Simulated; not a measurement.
Theory: DFT PBE, scalar-relativistic, plane waves, PAW, and for the lanthanide a 4f-in-core norm-conserving potential. Several structures of Tm2GeF2 were relaxed, and the powder pattern of one of them was computed from 10° to 70° in 2θ (λ = 1.5406 Å; lines under 1 % are left out).

Cu Kα1 powder pattern (kinematic, no thermal factors).
```csv
2θ (°),relative intensity
13.85,3
25.16,11
27.90,13
28.83,100
37.92,35
44.33,39
46.67,1
49.94,31
51.65,2
53.20,15
53.75,19
57.65,4
59.72,9
63.88,1
68.97,11
```

**Question.** Which structure gives it?
1.

```cif
data_structure
_symmetry_space_group_name_H-M 'I-4m2'
_symmetry_Int_Tables_number 119
_cell_length_a 4.1348
_cell_length_b 4.1348
_cell_length_c 11.4397
_cell_angle_alpha 90.000
_cell_angle_beta 90.000
_cell_angle_gamma 90.000
_cell_volume 195.58
loop_
_atom_site_label
_atom_site_type_symbol
_atom_site_symmetry_multiplicity
_atom_site_Wyckoff_symbol
_atom_site_fract_x
_atom_site_fract_y
_atom_site_fract_z
_atom_site_occupancy
Tm1 Tm 2 d 0.50000 0.00000 0.25000 1
Tm2 Tm 2 a 0.00000 0.00000 0.00000 1
Ge1 Ge 2 c 0.00000 0.50000 0.25000 1
F1 F 4 f 0.50000 0.00000 0.44620 1
```

2.

```cif
data_structure
_symmetry_space_group_name_H-M 'I4/mmm'
_symmetry_Int_Tables_number 139
_cell_length_a 3.6432
_cell_length_b 3.6432
_cell_length_c 12.5177
_cell_angle_alpha 90.000
_cell_angle_beta 90.000
_cell_angle_gamma 90.000
_cell_volume 166.15
loop_
_atom_site_label
_atom_site_type_symbol
_atom_site_symmetry_multiplicity
_atom_site_Wyckoff_symbol
_atom_site_fract_x
_atom_site_fract_y
_atom_site_fract_z
_atom_site_occupancy
Tm1 Tm 4 e 0.50000 0.50000 0.12892 1
Ge1 Ge 2 a 0.00000 0.00000 0.00000 1
F1 F 4 d 0.00000 0.50000 0.25000 1
```

3.

```cif
data_structure
_symmetry_space_group_name_H-M 'P-3m1'
_symmetry_Int_Tables_number 164
_cell_length_a 4.0834
_cell_length_b 4.0834
_cell_length_c 6.3906
_cell_angle_alpha 90.000
_cell_angle_beta 90.000
_cell_angle_gamma 120.000
_cell_volume 92.28
loop_
_atom_site_label
_atom_site_type_symbol
_atom_site_symmetry_multiplicity
_atom_site_Wyckoff_symbol
_atom_site_fract_x
_atom_site_fract_y
_atom_site_fract_z
_atom_site_occupancy
Tm1 Tm 2 d 0.66667 0.33333 0.24350 1
Ge1 Ge 1 a 0.00000 0.00000 0.00000 1
F1 F 2 d 0.33333 0.66667 0.40550 1
```

4.

```cif
data_structure
_symmetry_space_group_name_H-M 'Immm'
_symmetry_Int_Tables_number 71
_cell_length_a 3.5552
_cell_length_b 3.7210
_cell_length_c 12.5465
_cell_angle_alpha 90.000
_cell_angle_beta 90.000
_cell_angle_gamma 90.000
_cell_volume 165.98
loop_
_atom_site_label
_atom_site_type_symbol
_atom_site_symmetry_multiplicity
_atom_site_Wyckoff_symbol
_atom_site_fract_x
_atom_site_fract_y
_atom_site_fract_z
_atom_site_occupancy
Tm1 Tm 4 i 0.50000 0.50000 0.62889 1
Ge1 Ge 2 c 0.50000 0.50000 0.00000 1
F1 F 4 j 0.00000 0.50000 0.75058 1
```

**Answer.** 3. Its strongest line, at 2θ = 28.83°, has d = λ/(2 sin θ) = 3.094 Å and is the (1 0 1) reflection of the conventional P-3m1 cell with a = 4.083 Å, c = 6.391 Å. The others have their strongest lines at 34.4° (1); 32.6° (2); 34.9° (4).

The cells needn't be stable.

The lanthanide is trivalent by construction, without f bands, f moments or other valences.
